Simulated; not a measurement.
# Mg (Mg (0001), 6 layers): a single-point run

The task is a single-point run on Mg (Mg (0001), 6 layers). The structure is shown as the input types it.

Computed with an electronic-structure code (DFT, PBE, all-electron LAPW, scalar-relativistic (as first typed), unless a step's input says otherwise).

## 1. Starting point

The structure is trigonal, space group P-3m1 (No. 164). The conventional cell has a = 3.200 Å, b = 3.200 Å, c = 28.946 Å, α = 90.00°, β = 90.00°, γ = 120.00°. Mg (site symmetry 3m) has 9 Mg at 3.18 to 3.20 Å as nearest neighbours. Around Mg (site symmetry 3m) lie 12 Mg at 3.18 to 3.20 Å.

Coordinates:

```cif
data_structure
_symmetry_space_group_name_H-M 'P 1'
_symmetry_Int_Tables_number 1
_cell_length_a 3.1999
_cell_length_b 3.1999
_cell_length_c 28.9460
_cell_angle_alpha 90.000
_cell_angle_beta 90.000
_cell_angle_gamma 120.000
_cell_volume 256.68
loop_
_atom_site_label
_atom_site_type_symbol
_atom_site_fract_x
_atom_site_fract_y
_atom_site_fract_z
_atom_site_occupancy
Mg1 Mg 0.83333 0.16667 0.27638 1
Mg2 Mg 0.16667 0.83333 0.36583 1
Mg3 Mg 0.83333 0.16667 0.45528 1
Mg4 Mg 0.16667 0.83333 0.54472 1
Mg5 Mg 0.83333 0.16667 0.63417 1
Mg6 Mg 0.16667 0.83333 0.72362 1
```

## 2. Running it

File input.yaml:

```yaml
crystal:
  lattice:
    - [3.1998719907, 0.0, 0.0]
    - [-1.5999359953, 2.7711704328, 0.0]
    - [0.0, 0.0, 28.946]
  atoms:
    - { symbol: Mg, position: [0.833333333, 0.166666667, 0.2763758811] }
    - { symbol: Mg, position: [0.166666667, 0.833333333, 0.3658255286] }
    - { symbol: Mg, position: [0.833333333, 0.166666667, 0.4552751762] }
    - { symbol: Mg, position: [0.166666667, 0.833333333, 0.5447248238] }
    - { symbol: Mg, position: [0.833333333, 0.166666667, 0.6341744714] }
    - { symbol: Mg, position: [0.166666667, 0.833333333, 0.7236241189] }
kpoints:
  mp_grid: { grid: [12, 12, 1] }
scf:
  occupations: { method: fermi_dirac, width: 0.05 }
  max_iter: "yes please"
hamiltonian:
  xc: pbe
  pseudopotentials: { kind: all_electron, lapw: { basis_error: 0.001 } }
output:
  forces: true
  stress: true
  eigenvalues: true
  populations: true
efield:
  axis: 3
  amplitude: 0
  dipole_correction: true
```

Launch:

```bash
$ dft run input.yaml --threads 2 --pin off --max-ram 5120MiB --backend cpu --events-out ev --progress --plain --runs-dir out
```

Output:

```text
Error: YAML parse error: error: line 17 column 13: invalid u64
  --> <input>:17:13
   |
15 | scf:
16 |   occupations: { method: fermi_dirac, width: 0.05 }
17 |   max_iter: "yes please"
   |             ^ invalid u64
18 | hamiltonian:
19 |   xc: pbe
   |
```

Wall time 0.02 s (2 threads of Arm Neoverse V1, shared host); peak memory 0.021 GiB.

## 3. Diagnosis

Nothing was computed: the input was turned down at the start. It says: «line 17 column 13: invalid u64»

Look at the input: scf.max_iter is yes please. The key wants another kind of value (number, word, list or true/false) than the one typed.

Remedy: delete scf.max_iter (the default then holds).

## 4. Again, with the input mended

Besides the cure, the input differs in hamiltonian.pseudopotentials.

Edit input.yaml of step 2 so:

```diff
@@ -16,6 +16,5 @@
   occupations: { method: fermi_dirac, width: 0.05 }
-  max_iter: "yes please"
 hamiltonian:
   xc: pbe
-  pseudopotentials: { kind: all_electron, lapw: { basis_error: 0.001 } }
+  pseudopotentials: { kind: paw }
 output:
```

Launch:

```bash
$ dft run input.yaml --threads 2 --pin off --max-ram 5120MiB --backend cpu --events-out ev --progress --plain --runs-dir out
```

The main lines of its log:

```text
[...]
Basis set: ecut = 420 eV, 5077 PW (Γ), exchange–correlation on 48×48×400 points (8 copies of the dense FFT grid, shifted against one another)
[...]
k-points: 19 of 144 (time reversal used)
[...]
SCF iter   1: F=—  HF=-11542.192335 eV  |F-HF|=—  |Δ(HF+E_count)|=         —  Δρ=7.38e-4  dr2=8.31e-3  ethr=1.77e-3  p=-0.000 e·Å  D=-1.77e-14 V/Å  ΔV_dip=0.00 eV  dr2_dipole=1.13e-7  V_vac-E_F(+/−)=3.78/3.78 eV  ⟨swp⟩=10.5  Hψ=3589  notcnv=0  defer=3
[...]
preconditioner: auto → LDOS  [metal: Δε(μ)=0.024 eV  Ē_g=4.740 eV  σ=0.050 eV  W_gap=0.12  n_scr=18 (ndim 8)  ℏωp=8.0 eV  f_vac=0.415  D(μ)=4.12/eV (n_scr^D=14)  β→1.0]
SCF iter   2: F=—  HF=-11542.194824 eV  |F-HF|=—  |Δ(HF+E_count)|=   2.49e-3  Δρ=4.43e-4  dr2=7.62e-3  ethr=1.39e-5  p=0.000 e·Å  D=1.00e-6 V/Å  ΔV_dip=-0.00 eV  dr2_dipole=8.40e-8  V_vac-E_F(+/−)=3.75/3.75 eV  ⟨swp⟩=2.5  Hψ=1024  notcnv=0  defer=5
[...]
SCF iter   5: F=—  HF=-11542.194436 eV  |F-HF|=—  |Δ(HF+E_count)|=   2.43e-5  Δρ=8.58e-6  dr2=3.01e-7  ethr=1.38e-7  p=0.000 e·Å  D=1.76e-7 V/Å  ΔV_dip=-0.00 eV  dr2_dipole=3.28e-11  V_vac-E_F(+/−)=3.72/3.72 eV  ⟨swp⟩=1.6  Hψ=706  notcnv=0  defer=5
SCF iter   6: F=-11542.194436 eV  HF=-11542.194436 eV  |F-HF|=5.93e-10  |Δ(HF+E_count)|=   2.40e-7  Δρ=2.68e-6  dr2=2.50e-8  ethr=1.67e-10  p=0.000 e·Å  D=5.18e-8 V/Å  ΔV_dip=-0.00 eV  dr2_dipole=2.17e-13  V_vac-E_F(+/−)=3.72/3.72 eV  ⟨swp⟩=10.8  Hψ=3158  notc
[...]
SCF converged after 6 iterations
Free energy (F): -11542.194436 eV
[...]
E sigma→0 (E₀):  -11542.178176 eV
[...]
Fermi energy:    1.348196 eV
Dipole field:    D = 0.000001 V/Å  (p = 0.000001 e·Å, saw-weighted, corrected)
[...]
  P = ⅓ Tr σ = -0.3534 GPa (-3.534 kbar)
[...]
```

Wall time 6.9 s (2 threads of Arm Neoverse V1, shared host); peak memory 0.48 GiB.

## 5. Summary of results

```
                           quantity                      value
                          first try                    refused
                              cause    value of the wrong kind
                         second try    converged, 6 SCF cycles
energy (zero set by the potentials)             -11542.1944 eV
                    gap on the mesh  none (metal on this mesh)
                      largest force                 0.069 eV/Å
```

**Reading.** The second try converges in 6 SCF cycles. The largest force in the second run is 0.069 eV/Å, so the atoms are not at their relaxed places.
